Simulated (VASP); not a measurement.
Ti2C: equation of state with PBE

Crystal: Ti2C.

```
Ti C
1.0
     3.02465    0.00000    0.00000
    -1.51232    2.61942    0.00000
     0.00000    0.00000    4.83839
Ti C
2 1
Direct
  0.33333 0.66667 0.75933
  0.66667 0.33333 0.24067
  0.00000 0.00000 0.00000
```

The cell was built by a generator and needn't be a form met in nature.

```
Program             : VASP 6.6.1
Task                : equation of state
Functional          : PBE
Potentials or basis : VASP PAW PBE potentials, release 64 (Ti_sv, C)
Cutoff              : 520 eV
k mesh              : 10 × 10 × 6
Occupations         : fermi-dirac, width 0.05 eV
Spin                : no spin polarisation
```

The equilibrium volume is 13.22 Å³/atom. The bulk modulus at fixed shape and positions is 180 GPa and the pressure derivative of the bulk modulus is 3.9.

Energy against volume, from the lowest point:
```tsv
volume (Å³/atom)	energy (meV/atom)
12.011	72.43
12.267	43.44
12.522	22.39
12.778	8.57
13.033	1.30
13.289	0.00
13.545	4.10
```

All runs of the series together: 12 min on 1 thread of Intel(R) Xeon(R) Platinum 8259CL CPU @ 2.50GHz (Skylake/Cascade Lake), on a shared host.

Caveat: the cell was scaled at fixed shape and fractional positions, which overstates the stiffness of a crystal with free parameters, most of all of layers and chains.
